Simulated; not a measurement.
**Zn10HO10 slab: levels of theory**

The task, for Zn10HO10 slab: compare levels of theory; the runs are relaxing the atoms and single point.

Program: an electronic-structure code. Level of theory: DFT PBE, scalar-relativistic, plane waves, PAW, and further levels as typed in the inputs. These are calculated values, not measurements.

**1. The structure to begin with**

The structure is monoclinic, space group Pm (No. 6). Conventional cell: a = 5.210 Å, b = 3.250 Å, c = 28.047 Å, α = 90.00°, β = 90.00°, γ = 90.00°. Zn (site symmetry m) is surrounded by 3 O at 1.98 Å. O (site symmetry m) has 3 Zn at 1.98 Å as nearest neighbours. Zn (site symmetry m) has 4 O at 1.98 Å as nearest neighbours. O (site symmetry m) has 4 Zn at 1.98 Å as nearest neighbours. Only part of the 21 independent sites is listed.

As a file:

```xyz
21
Lattice="3.2500 0.0000 0.0000 0.0000 5.2100 0.0000 0.0000 0.0000 28.0465" Properties=species:S:1:pos:R:3 pbc="T T T"
Zn    0.0000    0.0000    7.5000
O     0.0000    1.9798    7.5000
Zn    1.6250    2.6050    8.4382
O     1.6250    4.5848    8.4382
Zn    1.6250    0.0000   10.3146
O     1.6250    1.9798   10.3146
Zn    0.0000    2.6050   11.2528
O     0.0000    4.5848   11.2528
Zn    0.0000    0.0000   13.1292
O     0.0000    1.9798   13.1292
Zn    1.6250    2.6050   14.0674
O     1.6250    4.5848   14.0674
Zn    1.6250    0.0000   15.9437
O     1.6250    1.9798   15.9437
Zn    0.0000    2.6050   16.8819
O     0.0000    4.5848   16.8819
Zn    0.0000    0.0000   18.7583
O     0.0000    1.9798   18.7583
Zn    1.6250    2.6050   19.6965
O     1.6250    4.5848   19.6965
H     1.6250    5.0348   20.5465
```

**2. Relaxing the atoms: Zn10HO10 slab, no spin**

Contents of input.yaml:

```yaml
crystal:
  lattice:
    - [3.25, 0.0, 0.0]
    - [0.0, 5.21, 0.0]
    - [0.0, 0.0, 28.0465244366]
  atoms:
    - { symbol: Zn, position: [0.0, 0.0, 0.2674128132] }
    - { symbol: O, position: [0.0, 0.38, 0.2674128132] }
    - { symbol: Zn, position: [0.5, 0.5, 0.3008641661] }
    - { symbol: O, position: [0.5, 0.88, 0.3008641661] }
    - { symbol: Zn, position: [0.5, 0.0, 0.367766872] }
    - { symbol: O, position: [0.5, 0.38, 0.367766872] }
    - { symbol: Zn, position: [0.0, 0.5, 0.4012182249] }
    - { symbol: O, position: [0.0, 0.88, 0.4012182249] }
    - { symbol: Zn, position: [0.0, 0.0, 0.4681209308] }
    - { symbol: O, position: [0.0, 0.38, 0.4681209308] }
    - { symbol: Zn, position: [0.5, 0.5, 0.5015722837] }
    - { symbol: O, position: [0.5, 0.88, 0.5015722837] }
    - { symbol: Zn, position: [0.5, 0.0, 0.5684749896] }
    - { symbol: O, position: [0.5, 0.38, 0.5684749896] }
    - { symbol: Zn, position: [0.0, 0.5, 0.6019263425] }
    - { symbol: O, position: [0.0, 0.88, 0.6019263425] }
    - { symbol: Zn, position: [0.0, 0.0, 0.6688290484] }
    - { symbol: O, position: [0.0, 0.38, 0.6688290484] }
    - { symbol: Zn, position: [0.5, 0.5, 0.7022804013] }
    - { symbol: O, position: [0.5, 0.88, 0.7022804013] }
    - { symbol: H, position: [0.5, 0.9663723608, 0.7325871868] }
scf:
  occupations: { method: gaussian, width: 0.05 }
output:
  forces: true
  stress: false
  write_density: true
  write_potential: true
  elf: true
  volumetric_format: npy
kpoints:
  mp_grid: { grid: [8, 5, 1] }
efield:
  axis: 3
  dipole_correction: true
hamiltonian:
  xc: pbe
relax:
  f_tol: 0.02
  max_steps: 120
  constraints: [{ sites: [0, 1, 2, 3] }]
```

On the command line:

```sh
$ dft run input.yaml --threads 4 --pin off --max-ram 11776MiB --backend cpu --events-out ev --progress --plain --runs-dir out
```

Log:

```text
Warning: RAYON_NUM_THREADS=4 ignored (pool sized by the plan → 4); use --threads N
Engine: dft, x86_64-unknown-linux-gnu
Pseudopotentials: kind: paw
Pseudopotential: Zn, paw, valence charge 12, recommended cutoff 420 eV (normal), Zn.paw
Pseudopotential: O, paw, valence charge 6, recommended cutoff 420 eV (normal), O.paw
Pseudopotential: H, paw, valence charge 1, recommended cutoff 420 eV (normal), H.paw
Functional definition: PBE
  parameter kappa = 0.804
  parameter beta = 0.06672455060314922
  exchange = pbe_x(kappa = kappa, mu = beta*pi^2/3)
  correlation = pbe_c(beta = beta)
Crystal: 21 atoms, lattice volume = 474.898 Å³
Basis set: ecut = 420 eV, 9323 PW (Γ), exchange–correlation on 48×72×384 points (8 copies of the dense FFT grid, shifted against one another)
Bands: 112, of which v1, the nominal top of the filled ones, is band 91 counted from 1 (90 counted from 0)
Symmetry: 2 space group operations
Space group: Pm (ITA 6), of the structure as read, at distance tolerance 7.8e-5 Å
k-points: 15 of 40 (time reversal used)
Non-local potential: Zn, projectors of the file, l = 0: 2, l = 1: 2, l = 2: 3, l = 3: 1
Non-local potential: O, projectors of the file, l = 0: 2, l = 1: 2, l = 2: 1
Non-local potential: H, projectors of the file, l = 0: 2, l = 1: 1
PAW form: soft (Blöchl's): semilocal exchange-correlation on the pseudo side does not see the compensation charge
PAW one-centre angular grid: Zn, 590 points (default); XC on 64 Gauss nodes
PAW one-centre angular grid: O, 110 points (default); XC on 64 Gauss nodes
PAW one-centre angular grid: H, 110 points (default); XC on 64 Gauss nodes
Initial density: superposition of atomic densities (neutral atoms: chi_scale 0, normalization atom), corrected by the library's trained network
Initial wavefunctions: pseudopotential atomic-orbital guess
Functional: x = pbe(κ = 0.804, μ = 0.2195149727645171), c = pbe(β = 0.06672455060314922)
SCF iter   1: F=—  HF=-38881.748578 eV  |F-HF|=—  |Δ(HF+E_count)|=         —  Δρ=2.54e-3  dr2=2.22e-1  ethr=1.77e-3  p=0.103 e·Å  D=3.94e-2 V/Å  ΔV_dip=-1.11 eV  dr2_dipole=8.18e-2  V_vac-E_F(+/−)=3.40/4.51 eV  ⟨swp⟩=7.2  Hψ=7513  notcnv=0  defer=129
efield: sawtooth ramp at fractional position 0.9500 (placed from the atoms, in the widest stretch of the axis that holds none; the zero of the levels goes with the place), width 0.1000; the density the first Hamiltonian is built on has a dipole p = 0.103 e·Å; the dipole correction subtracts the counter field D = 3.94e-2 V/Å, which shifts the + side's vacuum level by -1.11 eV against the − side's; the planar-averaged density in the ramp window peaks in size at 7.4e-5 e/Å³
preconditioner: auto → LDOS  [insulator: Δε(μ)=0.134 eV  Ē_g=11.869 eV  σ=0.050 eV  W_gap=0.85  n_scr=96 (ndim 8)  ℏωp=22.9 eV  f_vac=0.467  D(μ)=2.34/eV (n_scr^D=8)  ε∞_Penn≈4.7  β→1.0]
SCF iter   2: F=—  HF=-38881.957408 eV  |F-HF|=—  |Δ(HF+E_count)|=   2.09e-1  Δρ=6.95e-3  dr2=5.30e0  ethr=1.23e-4  p=-0.006 e·Å  D=-2.22e-3 V/Å  ΔV_dip=0.06 eV  dr2_dipole=4.54e0  V_vac-E_F(+/−)=3.59/3.53 eV  ⟨swp⟩=2.7  Hψ=3094  notcnv=0  defer=239
SCF iter   3: F=—  HF=-38881.733880 eV  |F-HF|=—  |Δ(HF+E_count)|=   2.24e-1  Δρ=1.19e-3  dr2=1.67e-2  ethr=1.23e-4  p=0.105 e·Å  D=4.02e-2 V/Å  ΔV_dip=-1.13 eV  dr2_dipole=5.44e-3  V_vac-E_F(+/−)=3.35/4.47 eV  ⟨swp⟩=3.1  Hψ=3214  notcnv=0  defer=240
SCF iter   4: F=—  HF=-38881.740516 eV  |F-HF|=—  |Δ(HF+E_count)|=   6.64e-3  Δρ=2.00e-3  dr2=3.87e-2  ethr=9.23e-6  p=0.129 e·Å  D=4.92e-2 V/Å  ΔV_dip=-1.38 eV  dr2_dipole=1.81e-2  V_vac-E_F(+/−)=3.35/4.73 eV  ⟨swp⟩=2.0  Hψ=3334  notcnv=0  defer=246
SCF iter   5: F=—  HF=-38881.732691 eV  |F-HF|=—  |Δ(HF+E_count)|=   7.83e-3  Δρ=6.70e-4  dr2=8.71e-3  ethr=9.23e-6  p=0.107 e·Å  D=4.08e-2 V/Å  ΔV_dip=-1.14 eV  dr2_dipole=3.93e-3  V_vac-E_F(+/−)=3.35/4.50 eV  ⟨swp⟩=2.0  Hψ=2758  notcnv=0  defer=246
SCF iter   6: F=—  HF=-38881.732628 eV  |F-HF|=—  |Δ(HF+E_count)|=   6.30e-5  Δρ=5.79e-4  dr2=5.75e-3  ethr=4.81e-6  p=0.107 e·Å  D=4.07e-2 V/Å  ΔV_dip=-1.14 eV  dr2_dipole=4.07e-3  V_vac-E_F(+/−)=3.35/4.49 eV  ⟨swp⟩=2.0  Hψ=2960  notcnv=0  defer=246
SCF iter   7: F=—  HF=-38881.732223 eV  |F-HF|=—  |Δ(HF+E_count)|=   4.05e-4  Δρ=2.16e-4  dr2=3.55e-3  ethr=3.18e-6  p=0.106 e·Å  D=4.06e-2 V/Å  ΔV_dip=-1.14 eV  dr2_dipole=3.49e-3  V_vac-E_F(+/−)=3.35/4.49 eV  ⟨swp⟩=2.0  Hψ=2625  notcnv=0  defer=246
SCF iter   8: F=—  HF=-38881.731867 eV  |F-HF|=—  |Δ(HF+E_count)|=   3.57e-4  Δρ=1.74e-4  dr2=2.06e-3  ethr=1.96e-6  p=0.102 e·Å  D=3.87e-2 V/Å  ΔV_dip=-1.09 eV  dr2_dipole=2.09e-3  V_vac-E_F(+/−)=3.36/4.45 eV  ⟨swp⟩=1.5  Hψ=1509  notcnv=0  defer=246
SCF iter   9: F=—  HF=-38881.731510 eV  |F-HF|=—  |Δ(HF+E_count)|=   3.57e-4  Δρ=1.56e-4  dr2=8.15e-4  ethr=1.14e-6  p=0.095 e·Å  D=3.63e-2 V/Å  ΔV_dip=-1.02 eV  dr2_dipole=7.60e-4  V_vac-E_F(+/−)=3.37/4.39 eV  ⟨swp⟩=1.7  Hψ=1589  notcnv=0  defer=246
SCF iter  10: F=—  HF=-38881.731284 eV  |F-HF|=—  |Δ(HF+E_count)|=   2.26e-4  Δρ=1.16e-4  dr2=1.03e-4  ethr=4.50e-7  p=0.087 e·Å  D=3.33e-2 V/Å  ΔV_dip=-0.93 eV  dr2_dipole=4.27e-5  V_vac-E_F(+/−)=3.38/4.31 eV  ⟨swp⟩=1.9  Hψ=1764  notcnv=0  defer=246
SCF iter  11: F=—  HF=-38881.731310 eV  |F-HF|=—  |Δ(HF+E_count)|=   2.52e-5  Δρ=6.93e-5  dr2=2.76e-5  ethr=5.68e-8  p=0.086 e·Å  D=3.26e-2 V/Å  ΔV_dip=-0.91 eV  dr2_dipole=3.12e-6  V_vac-E_F(+/−)=3.38/4.30 eV  ⟨swp⟩=2.0  Hψ=1950  notcnv=0  defer=246
SCF iter  12: F=—  HF=-38881.731322 eV  |F-HF|=—  |Δ(HF+E_count)|=   1.20e-5  Δρ=4.80e-5  dr2=1.18e-5  ethr=1.53e-8  p=0.085 e·Å  D=3.24e-2 V/Å  ΔV_dip=-0.91 eV  dr2_dipole=1.60e-7  V_vac-E_F(+/−)=3.38/4.29 eV  ⟨swp⟩=2.1  Hψ=2525  notcnv=0  defer=246
SCF iter  13: F=-38881.731333 eV  HF=-38881.731332 eV  |F-HF|=1.60e-6  |Δ(HF+E_count)|=   1.02e-5  Δρ=2.97e-5  dr2=4.10e-6  ethr=5.52e-9  p=0.085 e·Å  D=3.25e-2 V/Å  ΔV_dip=-0.91 eV  dr2_dipole=8.23e-8  V_vac-E_F(+/−)=3.38/4.30 eV  ⟨swp⟩=10.9  Hψ=15961  notcnv=0
SCF 1 converged in 13 iterations: F = -38881.731333 eV  dr2 = 4.10e-6
relax step   1: F+E_penalty+E_count = -38881.73133340 eV  Δ(F+E_penalty+E_count) = +0.000e0 eV  max|allowed force component| = 9.917e-1 eV/Å  Δτ_max = 0.0000 Å  (13 SCF iters, dr2 threshold 1.00e-5 eV, accepted)
[... 16 lines left out ...]
relax step   2: F+E_penalty+E_count = -38881.89449060 eV  Δ(F+E_penalty+E_count) = -1.632e-1 eV  max|allowed force component| = 6.216e-1 eV/Å  Δτ_max = 0.1686 Å  (10 SCF iters, dr2 threshold 6.15e-5 eV, accepted)
[... 14 lines left out ...]
relax step   3: F+E_penalty+E_count = -38881.98545271 eV  Δ(F+E_penalty+E_count) = -9.096e-2 eV  max|allowed force component| = 7.183e-2 eV/Å  Δτ_max = 0.1931 Å  (11 SCF iters, dr2 threshold 2.41e-5 eV, accepted)
[... 21 lines left out ...]
relax step   4: F+E_penalty+E_count = -38881.99128489 eV  Δ(F+E_penalty+E_count) = -5.832e-3 eV  max|allowed force component| = 2.651e-2 eV/Å  Δτ_max = 0.0774 Å  (18 SCF iters, accepted)
[... 11 lines left out ...]
relax step   5: F+E_penalty+E_count = -38881.99144664 eV  Δ(F+E_penalty+E_count) = -1.617e-4 eV  max|allowed force component| = 8.090e-3 eV/Å  Δτ_max = 0.0091 Å  (8 SCF iters, accepted)
NSCF: frozen V_eff on 15 k-points
the band table was solved once a step of the walk had ended and its energy, with any forces and stress, was formed, with the checks that follow a solve (9549 applications of the Hamiltonian). They found nothing against the state; the energy, forces and stress were not computed again (output.eigenvalues in the input reference)
WARN: The output density's exchange-correlation potential varies sharply where the density is thin. Do not read a vacuum level from v_tot or v_xc, or from such a field of the output density. On a cell that repeats whose density bears no net charge and no dipole along the vacuum's axis use v_es (v_loc + v_h of the components); under efield.dipole_correction with no amplitude use v_es + v_field, which holds any external_charges[].barrier, or the levels of the report's work_function block, which leave it out; under a non-zero efield.amplitude the vacuum is tilted and has no level; on a cell that repeats and bears such a dipole with no correction it is tilted too, and efield.dipole_correction with no amplitude gives each side of its ramp a level where efield: is served; in a cell that repeats whose density bears a net charge (total_charge, or a fill off its count) it is curved and has none; of a slab under crystal.periodic whose density bears no net charge use v_es, which has a level on each side, short of where the two are joined; of another it falls or rises all the way out and has none; of a slab beside external_charges read slab_vacuum_level instead, which it has where they leave it neutral. The grid or the basis barely resolves most such structure, and the values can differ between equally converged runs; as a rule a tighter scf.convergence.dr2_threshold does not remove it. Where the density itself ripples (under the LDA too) a higher basis.ecutwfc lessens it. The files hold the spikes' plane waves up to the density's cutoff. Files: v_tot_of_output_density and the like, and their columns of v_z.tsv (output.write_potential); v_xc_of_output_density and the like, and their columns of v_comp_z.tsv (output.write_potential_components). Measured: with its Gaussian average of σ = 0.25 Å subtracted twice, the exchange-correlation potential is over 0.1 eV at 91 of the grid points where the equally averaged density (valence and model cores) is under 1e-3 e/Å³, and 0.204 eV at the most among them, at an averaged density of 8.8e-8 e/Å³. The input density's (outcome.potential() and, of a run that writes arrays, v_tot and v_xc) is over 0.1 eV, so measured, at 403 points of its own thin density, 0.303 eV at the most. See output.write_potential in the manual, Limitations
SCF converged after 8 iterations
Free energy (F): -38881.991447 eV
Harris-Foulkes:  -38881.991447 eV  (|F-HF|=9.13e-8)
Internal energy: -38881.987461 eV  (E = F + TS)
E sigma→0 (E₀):  -38881.989454 eV
Entropy (-TS):   -0.003986 eV (-0.190 meV/atom)
Fermi energy:    2.621231 eV
Dipole field:    D = 0.014113 V/Å  (p = 0.037040 e·Å, saw-weighted, corrected)
Work function:   Φ+ = 3.6324 eV   Φ− = 4.0285 eV
Levels:          The Fermi level and band energies are counted from a zero that moves with the ramp; work functions are not
--- Per-component energies (eV) ---
  E_band       = -807.651061
  E_kinetic    = 3063.619333
  E_local      = -214995.649249  (includes V_loc(G=0)·N_el)
  E_nonlocal   = 6673.910270
  E_hartree    = 105149.559549
  E_xc         = -2104.313547
  E_vxc        = -1454.534627  (∫ρ·V_xc dr)
  E_paw        = -19900.503852  (= ΣΔE_a)
  E_vpaw       = -4394.812301  (= ΣTr[D̂ρ^β])
  E_aug_tail   = 0.019409  (compensation charges beyond the density's cutoff)
  E_efield     = 0.000261  (sawtooth field / dipole correction)
  E_vefield    = 0.650195  (∫n·V_field dr)
  E_ewald      = 83231.370363
  E_smearing   = -0.003986  (= −TS)
  E_closure    = -0.000000  (closes the sum)
  Σ components = -38881.991447   (vs F -38881.991447, Δ=0.00e0)
--- Forces (eV/Å), atoms counted from 1 ---
  atom   1  Zn     0.00000000     1.24848274     0.95031547
  atom   2  O     -0.00000000    -0.63371771     0.12876834
  atom   3  Zn    -0.00000000    -0.71499451    -0.55917933
  atom   4  O     -0.00000000     0.09530531    -0.51311452
  atom   5  Zn    -0.00000000    -0.00052188    -0.00038880
  atom   6  O     -0.00000000     0.00171862    -0.00260187
  atom   7  Zn    -0.00000000    -0.00450959     0.00044471
  atom   8  O      0.00000000     0.00327784    -0.00020604
  atom   9  Zn    -0.00000000    -0.00278431    -0.00381648
  atom  10  O      0.00000000     0.00405781    -0.00242418
  atom  11  Zn    -0.00000000    -0.00309643     0.00125245
  atom  12  O      0.00000000     0.00287961     0.00235940
  atom  13  Zn    -0.00000000    -0.00127947    -0.00394293
  atom  14  O      0.00000000     0.00203029    -0.00039931
  atom  15  Zn    -0.00000000     0.00121050     0.00079321
  atom  16  O      0.00000000    -0.00157129     0.00349618
  atom  17  Zn    -0.00000000    -0.00684562    -0.00129215
  atom  18  O      0.00000000     0.00808969     0.00146642
  atom  19  Zn     0.00000000     0.00164739    -0.00081701
  atom  20  O      0.00000000     0.00383871     0.00132838
  atom  21  H     -0.00000000    -0.00318205    -0.00197334
  max |Σ_I F_I| component: 6.86e-5 eV/Å
--- Band table (eV; the first three rows and the last of 15) ---
  k-point 0: bands = ["-18.9570", "-16.9540", "-16.7390", "-16.6290", "-16.5280", "-16.3254", "-16.2522", "-16.0902", "-15.9436", "-14.9052", "-6.7240", "-5.2416", "-5.1183", "-5.0225", "-4.9866", "-4.9257", "-4.8436", "-4.8419", "-4.7997", "-4.7520", "-4.7010", "-4.6403", "-4.6400", "-4.5332", "-4.5291", "-4.4714", "-4.4532", "-4.4511", "-4.4097", "-4.4071", "-4.3220", "-4.2649", "-4.2090", "-4.1971", "-4.1221", "-4.1186", "-4.0837", "-4.0198", "-4.0175", "-3.9953", "-3.9805", "-3.9295", "-3.9257", "-3.8397", "-3.7403", "-3.6575", "-3.6222", "-3.5673", "-3.5255", "-3.5017", "-3.4800", "-3.4585", "-3.4013", "-3.3610", "-3.3431", "-3.3422", "-3.2756", "-3.1909", "-3.1516", "-3.1283", "-3.0519", "-3.0003", "-2.8515", "-2.7938", "-2.7821", "-2.6998", "-2.2532", "-2.1408", "-1.7648", "-1.6028", "-1.5192", "-1.1743", "-0.9642", "-0.7875", "-0.7346", "-0.6341", "-0.3473", "-0.2909", "-0.1343", "0.0088", "0.0984", "0.1686", "0.3047", "0.4009", "0.5963", "0.7212", "0.8258", "0.9033", "1.0523", "1.3621", "1.4627", "2.1643", "2.9928", "4.0075", "5.0353", "5.4699", "5.8589", "6.3094", "6.6063", "6.8391", "6.9757", "7.3336", "7.6945", "7.9455", "8.3943", "8.4286", "8.5724", "8.8836", "8.9637", "9.1783", "9.3534", "9.4606"]
[... 3 lines left out ...]
--- Relaxed structure (5 steps of the walk, 5 accepted, 0 SCFs on fresh bases) ---
  F+E_penalty+E_count = -38881.99144664 eV   max|allowed force component| = 8.090e-3 eV/Å
  atoms:
    - { symbol: Zn, position: [0.0, 0.0, 0.26741281320000004] }
    - { symbol: O, position: [0.0, 0.38000000000000006, 0.26741281320000004] }
    - { symbol: Zn, position: [0.5, 0.5000000000000001, 0.3008641661000001] }
    - { symbol: O, position: [0.5, 0.8800000000000002, 0.3008641661000001] }
    - { symbol: Zn, position: [0.5, 0.009329829324241057, 0.3690378275249122] }
    - { symbol: O, position: [0.5, 0.3889097045949222, 0.3703232828274036] }
    - { symbol: Zn, position: [3.5653331235053135e-18, 0.5056915262932831, 0.40388224703946163] }
    - { symbol: O, position: [4.050366471162919e-18, 0.8897941194483208, 0.40362638873054923] }
    - { symbol: Zn, position: [4.2198686368003626e-18, 0.007729534120493491, 0.471089534619416] }
    - { symbol: O, position: [5.820434521850146e-18, 0.39066900060479176, 0.47221407257030545] }
    - { symbol: Zn, position: [0.5, 0.5075787304041542, 0.5063929915199898] }
    - { symbol: O, position: [0.5, 0.8915378325751768, 0.506700975948303] }
    - { symbol: Zn, position: [0.5, 0.010380064871693078, 0.5735439371992223] }
    - { symbol: O, position: [0.5, 0.39337045391305026, 0.5747640515130629] }
    - { symbol: Zn, position: [8.802177037886877e-18, 0.5085788484385498, 0.6095199332173735] }
    - { symbol: O, position: [9.9487351227872e-18, 0.8932551601196269, 0.60984796198357] }
    - { symbol: Zn, position: [9.617792850424632e-18, 0.019914416282495646, 0.6751682069471686] }
    - { symbol: O, position: [1.2319261072796786e-17, 0.3971637639424376, 0.6784988175624143] }
    - { symbol: Zn, position: [0.5, 0.4870210872071053, 0.7175326343645279] }
    - { symbol: O, position: [0.5, 0.8860509048709254, 0.7126640176262946] }
    - { symbol: H, position: [0.5, 0.9707904123494062, 0.74387034611409] }
```

It took 1.7 min on 4 threads of Intel Xeon Platinum 8375C at 2.90GHz (Ice Lake), shared host; peak memory 1.8 GiB.

The steps of the relaxation:

```
step  E - E(step 1) (eV/cell)  largest force component (eV/Å)
   1                   0.0000                          0.9917
   2                  -0.1632                          0.6216
   3                  -0.2541                          0.0718
   4                  -0.2600                          0.0265
   5                  -0.2601                          0.0081
```

Step 1 is the start.

A dipole layer in the vacuum cancels the field that periodic copies would set up if the slab's two faces differ.

Atoms 1, 2, 3, 4 (counted from 1; the input counts from 0) are held at their places.

Density in a lattice plane of the grid's cell (edges 5.21 and 28.05 Å, at 0.500 of the third edge), which holds Zn and O and H.

Values in e/Å³, 12 rows by 6 columns:
```
 0.00  0.00  0.00  0.00  0.00  0.00
 0.00  0.00  0.00  0.00  0.00  0.00
 0.81  0.05  0.14  0.44  0.11  0.28
 0.08  0.04  0.06  0.07  0.03  0.07
19.24  0.63  4.27  1.90  0.06  0.34
 1.80  0.07  0.38 25.54  0.61  4.61
 0.10  0.05  0.09  0.11  0.04  0.06
 0.44  0.12  0.30  0.53  0.14  0.43
 0.07  0.03  0.05  0.06  0.03  0.06
 0.00  0.00  0.00  0.00  0.00  0.00
 0.00  0.00  0.00  0.00  0.00  0.00
 0.00  0.00  0.00  0.00  0.00  0.00
```
Columns run along the first of these edges and rows up along the second, over one cell in 6 and 12 even steps from the bottom left corner. Atoms in the plane (fractional): Zn at (0.50, 0.30), O at (0.88, 0.30), Zn at (0.01, 0.37), O at (0.39, 0.37), Zn at (0.51, 0.51), O at (0.89, 0.51), Zn at (0.01, 0.57), O at (0.39, 0.57), Zn at (0.49, 0.72), O at (0.89, 0.71), H at (0.97, 0.74).

ELF in the same plane.

Ten even steps from ' ' (0.00) to '@' (0.97):
```
            
            
            
  ..**++..  
@@..::....++
%%  ..  ..##
            
....##**  ..
  ..##++  ..
%%  ..  ..##
            
....**++    
  ..%%##  ..
%%  ::  ..++
..        ..
            
            
            
            
            
```
Columns run along the first of these edges and rows up along the second, over one cell in 6 and 20 even steps from the bottom left corner. Atoms in the plane (fractional): Zn at (0.50, 0.30), O at (0.88, 0.30), Zn at (0.01, 0.37), O at (0.39, 0.37), Zn at (0.51, 0.51), O at (0.89, 0.51), Zn at (0.01, 0.57), O at (0.39, 0.57), Zn at (0.49, 0.72), O at (0.89, 0.71), H at (0.97, 0.74).

Both are smooth fields of the valence electrons: close to the nuclei they are not physical.

Maxima of ELF outside the ion cores: 0.98 at H; 0.87 beside O, off the lines to its neighbours, 0.6 Å from O; 0.84 in the shell around O, 0.6 Å from O.

[end of part 1 of 2]
